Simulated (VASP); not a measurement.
# Zn2SnN2 (P1) in VASP: single point with PBE

Aim: the single point of Zn2SnN2 with PBE.

Program: VASP 6.6.1. These are calculated values, not measurements. Logs are shortened: lines on timing, memory, paths and dates and some standing lists are left out, and cuts for length are marked.

**1. The structure**

The typed cell holds 10 atoms: a = 6.496 Å, b = 3.430 Å, c = 8.110 Å, α = 84.06°, β = 79.07°, γ = 61.83°.

The cell was built by a generator and needn't be a form met in nature.

**2. Single point, PBE**

The input, INCAR:

```
  PREC = Normal
  ENCUT = 520
  EDIFF = 1E-5
  ISMEAR = 0
  SIGMA = 0.15
  LREAL = Auto
  LASPH = T
  NELM = 80
  ALGO = Fast
  ISIF = 2
  LWAVE = F
  LCHARG = F
  GGA = PE
  NBANDS = 59
```

The input, KPOINTS:

```
Automatic mesh
0
Gamma
  4 7 3
```

The input, POSCAR:

```
Zn2SnN2
1.0
    6.4960660000      0.0000000000      0.0000000000
    1.6192040000      3.0232020000      0.0000000000
    1.5382670000      0.1281630000      7.9618570000
Zn Sn N
4 2 4
Direct
    0.3676660000      0.7959370000      0.3240870000
    0.8676660000      0.7959370000      0.3240870000
    0.1398805000      0.4332630000      0.6043930000
    0.6398805000      0.4332630000      0.6043930000
    0.4556905000      0.8593330000      0.9336670000
    0.9556905000      0.8593330000      0.9336670000
    0.1978340000      0.4359410000      0.3646990000
    0.6978340000      0.4359410000      0.3646990000
    0.3389135000      0.4771700000      0.7760220000
    0.8389135000      0.4771700000      0.7760220000
```

Potentials or basis: VASP PAW PBE potentials, release 64 (Zn, Sn_d, N).

Launch:

```
cat potpaw_PBE.64/Zn/POTCAR potpaw_PBE.64/Sn_d/POTCAR potpaw_PBE.64/N/POTCAR > POTCAR
mpirun -np 1 vasp_std > vasp.out
```

OUTCAR:

```text
PREC = Normal
   ENCUT = 520
   EDIFF = 1E-5
   ISMEAR = 0
   LREAL = Auto
   LASPH = T
   NELM = 80
   ISIF = 2
   GGA = PE

 ion  position               nearest neighbor table
   1  0.368  0.796  0.324-   7 1.97   7 1.98   8 1.98   4 2.95   3 2.96   3 2.97   5 3.11
   2  0.868  0.796  0.324-   8 1.97   8 1.98   7 1.98   3 2.95   4 2.96   4 2.97   6 3.11
   3  0.140  0.433  0.604-   7 1.91  10 2.12   9 2.13   6 2.94   2 2.95   1 2.96   1 2.97
   4  0.640  0.433  0.604-   8 1.91   9 2.12  10 2.13   5 2.94   1 2.95   2 2.96   2 2.97
   5  0.456  0.859  0.934-   9 2.23   9 2.36  10 2.37   4 2.94   1 3.11   6 3.25   6 3.25   6 3.43
                             6 3.43
   6  0.956  0.859  0.934-  10 2.23  10 2.36   9 2.37   3 2.94   2 3.11   5 3.25   5 3.25   5 3.43
                             5 3.43
   7  0.198  0.436  0.365-   3 1.91   1 1.97   1 1.98   2 1.98
   8  0.698  0.436  0.365-   4 1.91   2 1.97   2 1.98   1 1.98
   9  0.339  0.477  0.776-   4 2.12   3 2.13   5 2.23   5 2.36   6 2.37
  10  0.839  0.477  0.776-   3 2.12   4 2.13   6 2.23   6 2.36   5 2.37

  Warning from LATTYP: Got some problem with cell dimensions!
  Tried to take original basis but could not verify dimensions!
  LATTYP: Found a triclinic cell.
 ALAT       =     3.4295148238
 B/A-ratio  =     1.8941647241
 C/A-ratio  =     2.4703922835
 COS(alpha) =     0.0095531918
 COS(beta)  =     0.3057349253
 COS(gamma) =     0.4721379213

  Lattice vectors:

 A1 = (   1.6192040000,   3.0232020000,   0.0000000000)
 A2 = (   6.4960660000,   0.0000000000,   0.0000000000)
 A3 = (   0.0809370000,   2.8950390000,  -7.9618570000)

Analysis of symmetry for initial positions (statically):
=====================================================================
 Subroutine PRICEL returns following result:

  Warning from LATTYP: Got some problem with cell dimensions!
  Tried to take original basis but could not verify dimensions!
  LATTYP: Found a triclinic cell.
 ALAT       =     3.4295148238
 B/A-ratio  =     0.9470823621
 C/A-ratio  =     2.4703922835
 COS(alpha) =     0.0095531918
 COS(beta)  =     0.3057349253
 COS(gamma) =     0.4721379213

  Lattice vectors:

 A1 = (   1.6192040000,   3.0232020000,   0.0000000000)
 A2 = (   3.2480330000,   0.0000000000,   0.0000000000)
 A3 = (   0.0809370000,   2.8950390000,  -7.9618570000)

   2 primitive cells build up your supercell.

 Routine SETGRP: Setting up the symmetry group for a
 triclinic supercell.

 Subroutine GETGRP returns: Found  1 space group operations
 (whereof  1 operations were pure point group operations)
 out of a pool of  2 trial point group operations.

The static configuration has the point symmetry C_1 .

Analysis of symmetry for dynamics (positions and initial velocities):
=====================================================================
 Subroutine PRICEL returns following result:

  Warning from LATTYP: Got some problem with cell dimensions!
  Tried to take original basis but could not verify dimensions!
  LATTYP: Found a triclinic cell.
 ALAT       =     3.4295148238
 B/A-ratio  =     0.9470823621
 C/A-ratio  =     2.4703922835
 COS(alpha) =     0.0095531918
 COS(beta)  =     0.3057349253
 COS(gamma) =     0.4721379213

  Lattice vectors:

 A1 = (   1.6192040000,   3.0232020000,   0.0000000000)
 A2 = (   3.2480330000,   0.0000000000,   0.0000000000)
 A3 = (   0.0809370000,   2.8950390000,  -7.9618570000)

   2 primitive cells build up your supercell.

 Routine SETGRP: Setting up the symmetry group for a
 triclinic supercell.

 Subroutine GETGRP returns: Found  1 space group operations
 (whereof  1 operations were pure point group operations)
 out of a pool of  2 trial point group operations.

The dynamic configuration has the point symmetry C_1 .

 Subroutine INISYM returns: Found  1 space group operations
 (whereof  1 operations are pure point group operations),
 and found     2 'primitive' translations

----------------------------------------------------------------------------------------
[... 24 lines left out ...]
                 3           5
                 4           7
                 5           9

----------------------------------------------------------------------------------------

 KPOINTS: Automatic mesh

Automatic generation of k-mesh.
 Grid dimensions read from file:
 generate k-points for:    4    7    3

 Generating k-lattice:

  Cartesian coordinates                     Fractional coordinates (reciprocal lattice)
     0.038484831 -0.020612183 -0.007103648     0.250000000  0.000000000  0.000000000
     0.000000000  0.047253588 -0.000760647     0.000000000  0.142857143  0.000000000
     0.000000000  0.000000000  0.041866280     0.000000000  0.000000000  0.333333333

  Length of vectors
     0.044231279  0.047259710  0.041866280

  Shift w.r.t. Gamma in fractional coordinates (k-lattice)
     0.000000000  0.000000000  0.000000000

 Subroutine IBZKPT returns following result:
 ===========================================

 Found     43 irreducible k-points:

 Following reciprocal coordinates:
            Coordinates               Weight
  0.000000  0.000000  0.000000      1.000000
  0.250000  0.000000  0.000000      2.000000
  0.500000  0.000000  0.000000      1.000000
  0.000000  0.142857 -0.000000      2.000000
  0.250000  0.142857  0.000000      2.000000
  0.500000  0.142857  0.000000      2.000000
[... 16 lines left out ...]
 -0.250000  0.142857  0.333333      2.000000
  0.000000  0.285714  0.333333      2.000000
 [... further k-points ...]
   k-points           NKPTS =     43   k-points in BZ     NKDIM =     43   number of bands    NBANDS=     59
   number of dos      NEDOS =    301   number of ions     NIONS =     10
   total plane-waves  NPLWV =  34560
   dimension x,y,z NGX =    36 NGY =   20 NGZ =   48
   dimension x,y,z NGXF=    72 NGYF=   40 NGZF=   96
   ions per type =               4   2   4
   NGX,Y,Z   is equivalent  to a cutoff of   9.21,  9.70,  9.84 a.u.
   NGXF,Y,Z  is equivalent  to a cutoff of  18.43, 19.39, 19.68 a.u.
 SYSTEM =  unknown system
   PREC   = normal    normal or accurate (medium, high low for compatibility)
   ISTART =      0    job   : 0-new  1-cont  2-samecut
   ICHARG =      2    charge: 1-file 2-atom 10-const
   ISPIN  =      1    spin polarized calculation?
   LNONCOLLINEAR =      F non collinear calculations
   LSORBIT =      F    spin-orbit coupling
   LASPH  =      T    aspherical Exc in radial PAW
   ENCUT  =  520.0 eV  38.22 Ry    6.18 a.u.  12.08  6.38 15.08*2*pi/ulx,y,z
   NELM   =     80;   NELMIN=  2; NELMDL= -5     # of ELM steps
   EDIFF  = 0.1E-04   stopping-criterion for ELM
   LREAL  =      T    real-space projection
   EDIFFG = 0.1E-03   stopping-criterion for IOM
   NSW    =      0    number of steps for IOM
   IBRION =     -1    ionic relax: 0-MD 1-quasi-New 2-CG
   NFREE  =      0    steps in history (QN), initial steepest desc. (CG)
   ISIF   =      2    stress and relaxation
   ISYM   =      2    0-nonsym 1-usesym 2-fastsym
   POTIM  = 0.5000    time-step for ionic-motion
   TEBEG  =    0.0;   TEEND  =   0.0 temperature during run
   PSTRESS=    0.0 pullay stress
   NELECT =      96.0000    total number of electrons
   NUPDOWN=      -1.0000    fix difference up-down
   EMIN   =  10.00;   EMAX   =-10.00  energy-range for DOS
   EFERMI =   0.00;   METHOD = LEGACY
   ISMEAR =     0;   SIGMA  =   0.15  broadening in eV -4-tet -1-fermi 0-gaus
   EFERMI_NEDOS =   21; number of points for ismear=-14 and -15
   IALGO  =     68    algorithm
   IMIX   =      4    mixing-type and parameters
     AMIX     =   0.40;   BMIX     =  1.00
     AMIX_MAG =   1.60;   BMIX_MAG =  1.00
  volume/ion in A,a.u.               =      15.64       105.52
  Fermi-wavevector in a.u.,A,eV,Ry     =   1.391408  2.629380 26.341111  1.936017
  Thomas-Fermi vector in A             =   2.515250
   LORBIT       =      0    0 simple, 1 ext, 2 COOP (PROOUT), +10 PAW based schemes
   GGA     = PE    functional components
   LHFCALC =     F    Hartree Fock is set to
   AEXX    =    0.0000 exact exchange contribution
   IVDW    =     0    specifies the selected vdW correction
   LEPSILON=     F    determine dielectric tensor
   LRPA    =     F    only Hartree local field effects (RPA)
 non-spin polarized calculation
 RMM-DIIS sequential band-by-band and
 Gauss-broadening in eV      SIGMA  =   0.15
  energy-cutoff  :      520.00
  volume of cell :      156.36
 maximum number of plane-waves:      4232
   NGX = 25   NGY = 13   NGZ = 31

 number of electron      96.0000042 magnetization

 Free energy of the ion-electron system (eV)
  ---------------------------------------------------
  ext. energy  EPLUGINS =         0.00000000
  ---------------------------------------------------
  free energy    TOTEN  =       -42.99057208 eV

  energy without entropy =      -42.97037722  energy(sigma->0) =      -42.98047465

 E-fermi :   4.5326     XC(G=0): -10.5201

 val. band max:        4.5321021165   @ k =   0.0000   0.4286  -0.0000
 cond. band min:       4.5383842727   @ k =   0.0000   0.0000   0.3333
 fundamental gap:      0.0062821562
 Fermi energy:         4.5326107480

 k-point     1 :       0.0000    0.0000    0.0000
  band No.  band energies     occupation
      1     -17.5891      2.00000
      2     -17.5514      2.00000
      3     -17.4735      2.00000
      4     -17.4481      2.00000
      5     -17.4336      2.00000
      6     -17.3809      2.00000
[... 1477 lines left out ...]
     58      10.7199      0.00000
     59      10.8307      0.00000

 [... further k-points ...]

------------------------ aborting loop because EDIFF is reached ----------------------------------------

  FORCE on cell =-STRESS in cart. coord.  units (eV):
  Direction    XX          YY          ZZ          XY          YZ          ZX
  --------------------------------------------------------------------------------------
  -------------------------------------------------------------------------------------
  Total       -0.0444300      0.1672321      0.2797637      0.0187074     -0.0090720      0.1258023
  in kB       -0.4552550      1.7135556      2.8666189      0.1916866     -0.0929569      1.2890422
  external PRESSURE =       1.3749732 kB  Pullay stress =       0.0000000 kB

 VOLUME and BASIS-vectors are now :
 -----------------------------------------------------------------------------
  energy-cutoff  :      520.00
  volume of cell :      156.36
      direct lattice vectors                 reciprocal lattice vectors
     6.496066000  0.000000000  0.000000000     0.153939323 -0.082448731 -0.028414590
     1.619204000  3.023202000  0.000000000     0.000000000  0.330775119 -0.005324528
     1.538267000  0.128163000  7.961857000     0.000000000  0.000000000  0.125598840

 POSITION                                       TOTAL-FORCE (eV/Angst)
 -----------------------------------------------------------------------------------
      4.17570      2.44781      2.58033        -0.000084      0.005235     -0.016246
      7.42373      2.44781      2.58033        -0.000084      0.005235     -0.016246
      2.53993      1.38730      4.81209         0.008593      0.003516      0.039084
      5.78796      1.38730      4.81209         0.008593      0.003516      0.039084
      5.78786      2.71760      7.43372         0.007066      0.009123     -0.003773
      9.03589      2.71760      7.43372         0.007066      0.009123     -0.003773
      2.55202      1.36468      2.90368        -0.005343     -0.013952      0.006464
      5.80006      1.36468      2.90368        -0.005343     -0.013952      0.006464
      4.16797      1.54204      6.17858        -0.010233     -0.003922     -0.025529
      7.41600      1.54204      6.17858        -0.010233     -0.003922     -0.025529
 -----------------------------------------------------------------------------------
    total drift:                                0.015730      0.023686     -0.023937

  FREE ENERGIE OF THE ION-ELECTRON SYSTEM (eV)
  ---------------------------------------------------
  free  energy   TOTEN  =       -42.9905720789 eV

  energy  without entropy=      -42.9703772227  energy(sigma->0) =      -42.98047465
```

It took 3.3 min on 1 thread of Intel Xeon Platinum 8488C (Sapphire Rapids), shared host; peak memory 0.34 GiB.

Results:

```
Free energy            : -42.9906 eV
Pressure               : 0.1 GPa
Largest force          : 0.040 eV/Å
Band gap on the k mesh : none (metal or under the smearing width)
```

Forces on the atoms (eV/Å):
```
Zn   0.000  0.005 -0.016
Zn   0.000  0.005 -0.016
Zn   0.009  0.004  0.039
Zn   0.009  0.004  0.039
Sn   0.007  0.009 -0.004
Sn   0.007  0.009 -0.004
N   -0.005 -0.014  0.006
N   -0.005 -0.014  0.006
N   -0.010 -0.004 -0.026
N   -0.010 -0.004 -0.026
```

Stress tensor (GPa, compression positive):
```
-0.05  0.02  0.13
 0.02  0.17 -0.01
 0.13 -0.01  0.29
```

Levels at points of the mesh, in eV from the Fermi level:
```tsv
k point	band 44	band 45	band 46	band 47	band 48	band 49	band 50	band 51	band 52	band 53
(0.00, 0.00, 0.00)	-2.05	-1.95	-1.69	-0.25	-0.17	0.39	0.78	1.95	2.41	3.60
(0.50, 0.00, 0.00)	-2.54	-1.36	-1.36	-0.83	-0.83	1.67	1.67	2.42	2.42	3.64
```
